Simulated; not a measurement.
# GaAs (F-43m): modes against uniaxial strain along [110], part 2 of 3

Wanted: the shifts of the zone-centre modes of GaAs (F-43m) with strain.

DFT LDA, scalar-relativistic, plane waves, PAW; PAW set soft_1.

So far. Step 3 (Tight relaxation): The forces vanish by symmetry and the pressure is 0.002 GPa, within the tolerances set. The cell now holds 21.99 Å³/atom.

## (4) Modes at rest

The modes at rest are the reference of the series, and the response to a field gives the dielectric tensor and the Born charges.

File input.yaml:

```yaml
crystal:
  lattice:
    - [0.0, 2.8016863313, 2.8016863313]
    - [2.8016863313, 0.0, 2.8016863313]
    - [2.8016863313, 2.8016863313, 0.0]
  atoms:
    - { symbol: Ga, position: [0.0, 0.0, 0.0] }
    - { symbol: As, position: [0.75, 0.75, 0.75] }
kpoints:
  mp_grid: { grid: [20, 20, 20] }
hamiltonian:
  xc: lda
  pseudopotentials: { kind: paw, paw: { folder: soft_1 }, xc_functional: pbe }
scf:
  occupations: { method: fixed }
output:
  eigenvalues: true
phonons:
  method: dfpt
  dielectric: true
  rigid_motions: translations
```

On the command line:

```sh
dft run input.yaml --threads 4 --pin off --max-ram 10240MiB --backend cpu --events-out ev --progress --plain --runs-dir out
```

Numbers of over 12 decimals in the logs are rounded to 6 here.

Log:

```text
[...]
Crystal: 2 atoms, lattice volume = 43.983 Å³
Basis set: ecut = 420 eV, 869 PW (Γ), exchange–correlation on 54×54×54 points (8 copies of the dense FFT grid, shifted against one another)
Bands: 18, of which v1, the nominal top of the filled ones, is band 14 counted from 1 (13 counted from 0)
Symmetry: 24 space group operations
k-points: 1166 of 8000 (irreducible under 4 space group operations, time reversal used)
[...]
SCF iter   1: F=—  HF=-8481.461279 eV  |F-HF|=—  |Δ(HF+E_count)|=         —  Δρ=4.26e-2  dr2=5.02e-1  ethr=3.10e-3  ⟨swp⟩=4.8  Hψ=91316  notcnv=0  defer=2157
[...]
SCF iter   9: F=-8481.307512 eV  HF=-8481.307512 eV  |F-HF|=7.28e-12  |Δ(HF+E_count)|=   2.07e-9  Δρ=3.01e-7  dr2=1.21e-11  ethr=1.00e-12  ⟨swp⟩=6.4  Hψ=142456  notcnv=0
SCF 1 converged in 9 iterations: F = -8481.307512 eV  dr2 = 1.21e-11
[...]
NSCF: frozen V_eff on 1 k-points
DFPT response loops at Γ: preconditioner auto → none (the input reference at scf.mixing.eps_inf says where Resta's filter doesn't serve); β = 0.50; Broyden in place of MSR1
── the response to a field inside a basis, on 22×22×22 k-points: an SCF that follows is theirs, and a resumed run solves both again ──
Bands: 15, of which v1, the nominal top of the filled ones, is band 14 counted from 1 (13 counted from 0)
k-points: 1012
[...]
Eigensolver: Dense (1012 Hₖ)
SCF iter   1: F=—  HF=-8481.306126 eV  |F-HF|=—  |Δ(HF+E_count)|=         —  Δρ=1.26e-4  dr2=2.77e-6  ethr=1.00e-1
[...]
SCF iter   4: F=-8481.306125 eV  HF=-8481.306125 eV  |F-HF|=5.58e-9  |Δ(HF+E_count)|=   2.14e-7  Δρ=3.93e-6  dr2=5.13e-9  ethr=4.71e-10
SCF 1 converged in 4 iterations: F = -8481.306125 eV  dr2 = 5.13e-9
[...]
WARN: field response: ε∞ stands inside a basis, on 22×22×22 points; the force constants stand on the 20×20×20 k-mesh, whose period is 10.12 times the interband length at k = (0.0000, 0.0000, 0.0000), direct gap 0.490 eV, under 14: take them and everything formed from them as unconverged, and compare with a denser kpoints.mp_grid
SCF converged after 9 iterations
Free energy (F): -8481.307512 eV
[...]
Internal energy: -8481.307512 eV  (E = F + TS)
E sigma→0 (E₀):  -8481.307512 eV
Fermi energy:    7.971346 eV
[...]
--- Band table (eV; the first three rows and the last of 1166) ---
  k-point 0: bands = [... 10 lower, -5.0052, 7.9713, 7.9713, 7.9713, 8.4614, 11.6685, 11.6685, 11.6685]
  k-point 1: bands = [... 10 lower, -4.9744, 7.3156, 7.9264, 7.9264, 8.9830, 11.7090, 11.7346, 11.7346]
  k-point 2: bands = [... 10 lower, -4.8832, 6.4135, 7.8046, 7.8046, 9.4360, 11.9127, 11.9127, 11.9223]
  k-point 1165: bands = [... 10 lower, -2.3326, 1.1737, 4.2895, 4.4801, 12.6257, 12.6345, 13.3620, 13.9431]
--- Phonons (Γ-DFPT): 2 representative perturbations + reference, on 1166 of 8000 k-points (Σ response iterations 6) ---
  k mesh reduced under 4 symmetry operations, with k and −k counted as one. Each operation leaves every solved perturbation unchanged. A smaller set is not considered because the run solves the response to a homogeneous field
  ASR residual: 2.340e-4 → 0.000e0 eV/Å²; symmetrization residual: 1.906e-6 eV/Å²
  ASR residual per site (eV/Å²): 2.34e-4 6.76e-5
  Γ frequencies (cm⁻¹): 0.00 0.00 0.00 268.67 268.67 268.67
  ε∞ (high-frequency dielectric tensor):
       13.972606    -0.000000    -0.000000
       -0.000000    13.972606     0.000000
       -0.000000     0.000000    13.972606
  ε⁰ (static dielectric tensor: ions relaxed, cell fixed):
       15.794440    -0.000000    -0.000000
       -0.000000    15.794440     0.000000
       -0.000000     0.000000    15.794440
  ε⁰ − ε∞ (ionic part):
        1.821834    -0.000000    -0.000000
       -0.000000     1.821834     0.000000
       -0.000000     0.000000     1.821834
  softest optical mode at Γ: 268.67 cm⁻¹; the repairs (sum rule, projections) moved no ω² at Γ by more than (0.98 cm⁻¹)²
  Born effective charges Z* (e; rows j = field, columns β = displacement):
    site 0:
         2.06042   -0.00000   -0.00000
        -0.00000    2.06042    0.00000
        -0.00000    0.00000    2.06042
    site 1:
        -2.06042    0.00000    0.00000
         0.00000   -2.06042   -0.00000
         0.00000   -0.00000   -2.06042
  Z* charge neutrality: 5.257e-5 e pre-enforcement
  solved inside a basis spanned on kpoints, on 22×22×22 k-points transformed towards the longest dipole: ε∞ is read to err by 4.0e-2, Z* by 1.6e-2 e (field_mesh: kpoints solves on kpoints); Z* is corrected for what the basis lacks
  optical modes at Γ without the LO–TO term, one row a degenerate level:
      ω (cm⁻¹)  modes    IR ((D/Å)²/amu)
        268.67      3             8.1360
  optical modes at Γ + LO–TO along q̂ = [1.0000, 0.0000, 0.0000]:
      ω (cm⁻¹)  modes    IR ((D/Å)²/amu)
        268.67      2             5.4240
        285.65      1             2.7120
  optical modes at Γ + LO–TO along q̂ = [0.0000, 1.0000, 0.0000]:
      ω (cm⁻¹)  modes    IR ((D/Å)²/amu)
        268.67      2             5.4240
        285.65      1             2.7120
  optical modes at Γ + LO–TO along q̂ = [0.0000, 0.0000, 1.0000]:
      ω (cm⁻¹)  modes    IR ((D/Å)²/amu)
        268.67      2             5.4240
        285.65      1             2.7120
```

Wall time 3.9 min (4 threads of Arm Neoverse V1, shared host); peak memory 3.8 GiB; 15 min of CPU time.

The column dr2 measures how far the density is from self-consistency, as an energy; F and HF (Harris–Foulkes) agree once it is small.

This step gave:

| Property | Result |
| --- | --- |
| sum-rule residual before enforcement | 2.34e-4 eV/Å² |
| miss of the charge sum rule | 5.26e-5 e |
| estimated error of the dielectric tensor | 0.03970 |
| estimated error of the Born charges | 0.01565 e |
| point group | -43m |
| highest optical mode at the zone centre (no LO-TO term) | 268.7 cm⁻¹ |
| lowest optical zone-centre mode | 268.7 cm⁻¹ |
| mean high-frequency dielectric constant | 13.97 |
| largest Born charge (third of the trace) | 2.060 e |
| mean static dielectric constant | 15.79 |
| top of the zone-centre spectrum with the field | 285.6 cm⁻¹ |

Without the LO-TO term. Patterns of degenerate modes are one choice out of their space. Modes at Γ, with each element's share of the kinetic energy:

| mode | frequency (cm⁻¹) | symmetry | Ga % | As % |
| --- | --- | --- | --- | --- |
| 1 | 0.0 | acoustic | 48 | 52 |
| 2 | 0.0 | acoustic | 48 | 52 |
| 3 | 0.0 | acoustic | 48 | 52 |
| 4 | 268.7 | T2 | 52 | 48 |
| 5 | 268.7 | T2 | 52 | 48 |
| 6 | 268.7 | T2 | 52 | 48 |

Displacements in mode 4 (268.7 cm⁻¹), the largest set to 1:
```
Ga1  1.00  0.00  0.00
As2 -0.93  0.00  0.00
```

Optical modes at the zone centre, without and with the macroscopic field of the longitudinal modes; each column is sorted by frequency, so a row need not hold one and the same mode. Modes with and without the field, by row:

| rank among optical modes | no field (cm⁻¹) | q along (1, 0, 0) (cm⁻¹) |
| --- | --- | --- |
| 1 | 268.7 | 268.7 |
| 2 | 268.7 | 268.7 |
| 3 | 268.7 | 285.6 |

Born charge (rows field, columns displacement) (e), principal values of the symmetric part by kind of site:

| atom | atoms with these values | low | middle | high | mean |
| --- | --- | --- | --- | --- | --- |
| Ga1 | 1 | 2.06 | 2.06 | 2.06 | 2.06 |
| As2 | 1 | -2.06 | -2.06 | -2.06 | -2.06 |

In full for Ga1:

```
2.06 0.00 0.00
0.00 2.06 0.00
0.00 0.00 2.06
```

High-frequency dielectric tensor:

```
13.97  0.00  0.00
 0.00 13.97  0.00
 0.00  0.00 13.97
```

Static dielectric tensor (ions relaxed, fixed cell):

```
15.79  0.00  0.00
 0.00 15.79  0.00
 0.00  0.00 15.79
```

Transverse modes. Lines of the infrared spectrum (strongest = 100):

| position (cm⁻¹) | label | relative intensity |
| --- | --- | --- |
| 269 | T2 | 100 |

Before it was imposed, the acoustic sum rule was missed by 2.3e-4 eV/Å² and the charge sum rule by 5.3e-5 e. Small misses are needed for a sound result but don't prove that mesh and cutoff are converged. The lowest optical mode is real, 269 cm⁻¹.

The log warns of the k mesh: “the force constants stand on the 20×20×20 k-mesh, whose period is 10.12 times the interband length at k = (0.0000, 0.0000, 0.0000), direct gap 0.490 eV, under 14: take them and everything formed from them as unconverged”. So the frequencies of this run count as unconverged too.

## (5) A member of the series: uniaxial strain of +4 % along [110]

The cell takes a uniaxial strain of +4 % along [110]. The strained length and the angles are held, while the rest of the cell and the atoms relax.

File input.yaml:

```yaml
crystal:
  lattice:
    - [0.0565127242, 2.8572410604, 2.7633440607]
    - [2.8572410604, 0.0565127242, 2.7633440607]
    - [2.9137537846, 2.9137537846, 0.0]
  atoms:
    - { symbol: Ga, position: [-0.0020763241, -0.0020763241, 0.0020763241] }
    - { symbol: As, position: [0.7520763241, 0.7520763241, 0.7479236759] }
  conventional_axes: [[0, 0, 1], [1, -1, 0], [1, 1, -1]]
kpoints:
  mp_grid: { grid: [20, 20, 20] }
hamiltonian:
  xc: lda
  pseudopotentials: { kind: paw, paw: { folder: soft_1 }, xc_functional: pbe }
scf:
  occupations: { method: gaussian, width: 0.02 }
output:
  forces: true
  stress: true
  eigenvalues: true
relax:
  adjacent_minimum: "off"
  f_tol: 0.001
  max_steps: 60
  cell: { stress_tol: 0.01, fix: [a, angles] }
```

Log:

```text
[...]
Crystal: 2 atoms, lattice volume = 45.101 Å³
Basis set: ecut = 420 eV, 897 PW (Γ)
Bands: 18, of which v1, the nominal top of the filled ones, is band 14 counted from 1 (13 counted from 0)
Symmetry: 4 space group operations
[...]
k-points: 1166 of 8000 (time reversal used)
[...]
k-point 1165: bands = [... 10 lower, -2.5221, 0.9562, 4.6163, 5.0560, 8.6482, 9.2740, 17.7025, 17.9177]
--- Relaxed structure (3 steps of the walk, 3 accepted, 1 SCFs on fresh bases) ---
[...]
cell:  # Å, volume = 44.8850 Å³
    - [0.056560, 2.857194, 2.750185]
    - [2.857194, 0.056560, 2.750185]
    - [2.9137537846, 2.9137537846, 0.0]
  atoms:
    - { symbol: Ga, position: [-0.00274205, -0.00274205, 0.00274205] }
    - { symbol: As, position: [0.752742, 0.752742, 0.747258] }
[key lines of the parts left out:]
SCF converged after 6 iterations
Free energy (F): -8481.283391 eV
Fermi energy:    7.904738 eV
P = ⅓ Tr σ = -1.4278 GPa (-14.278 kbar)
```

Wall time 1.8 min (4 threads); peak memory 1.3 GiB; 7.3 min of CPU time.

The steps of the relaxation:

| step | energy less that of the first step (eV) | largest force component (eV/Å) | pressure (GPa) | volume (Å³) |
| --- | --- | --- | --- | --- |
| 1 | 0.0000 | 0.0606 | -1.72 | 45.10 |
| 2 | -0.0005 | 0.0099 | -1.45 | 44.90 |
| 3 | -0.0006 | 0.0008 | -1.43 | 44.88 |
| 4* | -0.0005 | 0.0008 | -1.43 | 44.88 |

Relaxation steps marked * repeat the geometry before them on a plane-wave basis chosen anew for their cell, so energy and pressure can jump there.

The run keeps the 4 symmetry operations that it works with, so distortions that break them were not tested.

| conventional cell, symmetrised | before | after | change |
| --- | --- | --- | --- |
| a (Å) | 3.961 | 3.961 | -0.0 % |
| b (Å) | 4.121 | 4.121 | -0.0 % |
| c (Å) | 5.527 | 5.500 | -0.5 % |
| volume (Å³/atom) | 22.55 | 22.44 | -0.5 % |

The relaxed structure:

```cif
data_structure
_symmetry_space_group_name_H-M 'P 1'
_symmetry_Int_Tables_number 1
_cell_length_a 3.9661
_cell_length_b 3.9661
_cell_length_c 4.1207
_cell_angle_alpha 58.703
_cell_angle_beta 58.703
_cell_angle_gamma 59.909
_cell_volume 44.88
loop_
_atom_site_label
_atom_site_type_symbol
_atom_site_fract_x
_atom_site_fract_y
_atom_site_fract_z
_atom_site_occupancy
Ga1 Ga 0.99726 0.99726 0.00274 1
As2 As 0.75274 0.75274 0.74726 1
```

Numbers from this step:

* pressure: -1.428 GPa
* gap on the k-mesh: 0.2482 eV
* volume per atom: 22.44 Å³

The largest force component left is 0.77 meV/Å.

## (6) Modes of this member: uniaxial strain of +4 % along [110]

The zone-centre modes follow for uniaxial strain of +4 % along [110].

input.yaml, the sections that differ from step 5:

```yaml
crystal:
  lattice:
    - [0.0565597492, 2.8571940354, 2.7501852072]
    - [2.8571940354, 0.0565597492, 2.7501852072]
    - [2.9137537846, 2.9137537846, 0.0]
  atoms:
    - { symbol: Ga, position: [-0.002742048, -0.002742048, 0.002742048] }
    - { symbol: As, position: [0.752742048, 0.752742048, 0.747257952] }
output:
  eigenvalues: true
phonons:
  method: dfpt
# kpoints, hamiltonian, scf: as in step 5
# relax: removed
```

Log:

```text
zone centre: on kpoints.mp_grid the ground state, and the responses unless they are solved on pairs of k-points, stand on 2112 of the mesh's 8000 k-points, reduced under 2 symmetry operations, with k and −k counted as one. Each operation leaves every solved displacement unchanged or reverses it
[...]
Crystal: 2 atoms, lattice volume = 44.885 Å³
Basis set: ecut = 420 eV, 897 PW (Γ), exchange–correlation on 60×60×60 points (8 copies of the dense FFT grid, shifted against one another)
Bands: 18, of which v1, the nominal top of the filled ones, is band 14 counted from 1 (13 counted from 0)
Symmetry: 4 space group operations
k-points: 2112 of 8000 (irreducible under 2 space group operations, time reversal used)
[...]
SCF iter   1: F=—  HF=-8481.435400 eV  |F-HF|=—  |Δ(HF+E_count)|=         —  Δρ=4.17e-2  dr2=4.89e-1  ethr=3.10e-3  ⟨swp⟩=6.0  Hψ=185272  notcnv=0
[...]
SCF iter  10: F=-8481.283392 eV  HF=-8481.283392 eV  |F-HF|=1.82e-12  |Δ(HF+E_count)|=  3.64e-12  Δρ=3.14e-8  dr2=5.06e-13  ethr=1.00e-12  ⟨swp⟩=5.1  Hψ=166009  notcnv=0
SCF 1 converged in 10 iterations: F = -8481.283392 eV  dr2 = 5.06e-13
[...]
SCF converged after 10 iterations
Free energy (F): -8481.283392 eV
[...]
Internal energy: -8481.283392 eV  (E = F + TS)
E sigma→0 (E₀):  -8481.283392 eV
Fermi energy:    7.904738 eV
[...]
--- Band table (eV; the first three rows and the last of 2112) ---
  k-point 0: bands = [... 10 lower, -5.1270, 7.5017, 7.7680, 7.7806, 8.0288, 11.2336, 11.3715, 11.6462]
  k-point 1: bands = [... 10 lower, -5.0982, 6.8900, 7.6912, 7.7234, 8.5787, 11.2863, 11.4223, 11.7047]
  k-point 2: bands = [... 10 lower, -5.0128, 6.0074, 7.5863, 7.6018, 9.0818, 11.4052, 11.6730, 11.8602]
  k-point 2111: bands = [... 10 lower, -2.5221, 0.9562, 4.6163, 5.0560, 8.6482, 9.2740, 17.7025, 17.9177]
[...]
ASR residual: 1.499e-5 → 0.000e0 eV/Å²; symmetrization residual: 4.796e-6 eV/Å²
  ASR residual per site (eV/Å²): 1.50e-5 1.11e-5
  Γ frequencies (cm⁻¹): 0.00 0.00 0.00 253.96 260.90 268.11
  non-analytic LO–TO correction: not included (Born effective charges unavailable; polar crystals: no LO–TO splitting at Γ)
```

Run time: 4.2 min. Hardware: 4 threads; peak memory 4.8 GiB; 16 min of CPU time.

This step gave:

| Item | Value |
| --- | --- |
| sum-rule residual before enforcement | 1.50e-5 eV/Å² |
| point group | mm2 |
| highest optical mode at the zone centre (no LO-TO term) | 268.1 cm⁻¹ |
| lowest optical zone-centre mode | 254.0 cm⁻¹ |

Without the LO-TO term. Patterns of degenerate modes are one choice out of their space. The modes at Γ (shares of kinetic energy by element, %):

| mode | frequency (cm⁻¹) | symmetry | Ga % | As % |
| --- | --- | --- | --- | --- |
| 1 | 0.0 | acoustic | 48 | 52 |
| 2 | 0.0 | acoustic | 48 | 52 |
| 3 | 0.0 | acoustic | 48 | 52 |
| 4 | 254.0 | B2 | 52 | 48 |
| 5 | 260.9 | A1 | 52 | 48 |
| 6 | 268.1 | B1 | 52 | 48 |

Displacements in mode 4 (254.0 cm⁻¹), the largest set to 1:
```
Ga1  1.00  1.00  0.00
As2 -0.93 -0.93  0.00
```

Displacements in mode 6 (268.1 cm⁻¹), the largest set to 1:
```
Ga1  1.00 -1.00  0.00
As2 -0.93  0.93  0.00
```

Without the LO-TO term the lowest optical mode is real, 254 cm⁻¹, and the highest lies at 268.1 cm⁻¹.

## (7) Relaxation of a member: uniaxial strain of -4 % along [110]

The cell takes a uniaxial strain of -4 % along [110]. The strained length and the angles are held, while the rest of the cell and the atoms relax.

input.yaml, the sections that differ from step 6:

```yaml
crystal:
  lattice:
    - [-0.0570507845, 2.7466696626, 2.8384297756]
    - [2.7466696626, -0.0570507845, 2.8384297756]
    - [2.6896188781, 2.6896188781, 0.0]
  atoms:
    - { symbol: Ga, position: [0.0022288995, 0.0022288995, -0.0022288995] }
    - { symbol: As, position: [0.7477711005, 0.7477711005, 0.7522288995] }
  conventional_axes: [[0, 0, 1], [1, -1, 0], [1, 1, -1]]
output:
  forces: true
  stress: true
  eigenvalues: true
relax:
  adjacent_minimum: "off"
  f_tol: 0.001
  max_steps: 60
  cell: { stress_tol: 0.01, fix: [a, angles] }
# kpoints, hamiltonian, scf: as in step 6
# phonons: removed
```

Log:

```text
[...]
Crystal: 2 atoms, lattice volume = 42.809 Å³
Basis set: ecut = 420 eV, 857 PW (Γ)
Bands: 18, of which v1, the nominal top of the filled ones, is band 14 counted from 1 (13 counted from 0)
Symmetry: 4 space group operations
[...]
k-points: 1166 of 8000 (time reversal used)
[...]
k-point 1165: bands = [... 10 lower, -2.2521, 1.0266, 5.3416, 5.8820, 9.4886, 10.2983, 18.6422, 18.8117]
--- Relaxed structure (3 steps of the walk, 3 accepted, 1 SCFs on fresh bases) ---
[...]
cell:  # Å, volume = 43.0016 Å³
    - [-0.057496, 2.747115, 2.850303]
    - [2.747115, -0.057496, 2.850303]
    - [2.6896188781, 2.6896188781, 0.0]
  atoms:
    - { symbol: Ga, position: [0.00300878, 0.00300878, -0.00300878] }
    - { symbol: As, position: [0.746991, 0.746991, 0.753009] }
[key lines of the parts left out:]
SCF converged after 7 iterations
Free energy (F): -8481.279104 eV
Fermi energy:    8.729188 eV
P = ⅓ Tr σ = 1.7599 GPa (17.599 kbar)
```

It took 1.8 min on 4 threads; peak memory 1.2 GiB; 7.2 min of CPU time.

Relaxation path:

| step | energy less that of the first step (eV) | largest force component (eV/Å) | pressure (GPa) | volume (Å³) |
| --- | --- | --- | --- | --- |
| 1 | 0.0000 | 0.0950 | 2.17 | 42.81 |
| 2 | -0.0007 | 0.0283 | 1.82 | 42.97 |
| 3 | -0.0007 | 0.0004 | 1.76 | 43.00 |
| 4* | -0.0008 | 0.0005 | 1.76 | 43.00 |

Relaxation steps marked * repeat the geometry before them on a plane-wave basis chosen anew for their cell, so energy and pressure can jump there.

The run keeps the 4 symmetry operations that it works with, so distortions that break them were not tested.

| conventional cell, symmetrised | before | after | change |
| --- | --- | --- | --- |
| a (Å) | 3.804 | 3.804 | +0.0 % |
| b (Å) | 3.965 | 3.966 | +0.0 % |
| c (Å) | 5.677 | 5.701 | +0.4 % |
| volume (Å³/atom) | 21.40 | 21.50 | +0.5 % |

Final coordinates:

```xyz
2
Lattice="-0.0575 2.7471 2.8503 2.7471 -0.0575 2.8503 2.6896 2.6896 0.0000" Properties=species:S:1:pos:R:3 pbc="T T T"
Ga    0.0000    0.0000    0.0172
As    4.0344    4.0344    4.2583
```

Numbers from this step:

```yaml
pressure: 1.760 GPa
gap_on_the_k_mesh: 0.3248 eV
volume_per_atom: 21.50 Å³
```

The largest force component left is 0.47 meV/Å.

(Continued in part 3 of 3.)

[Logs are printed without paths, hosts, clocks, repeated set-up lines and the standing remarks that a program may print on its own settings, such as how far it seeks lower states.]

[Hosts, paths, dates, database ids (printed as entryN), source tags and the programs' standing remarks are cut or masked in the printed files.]
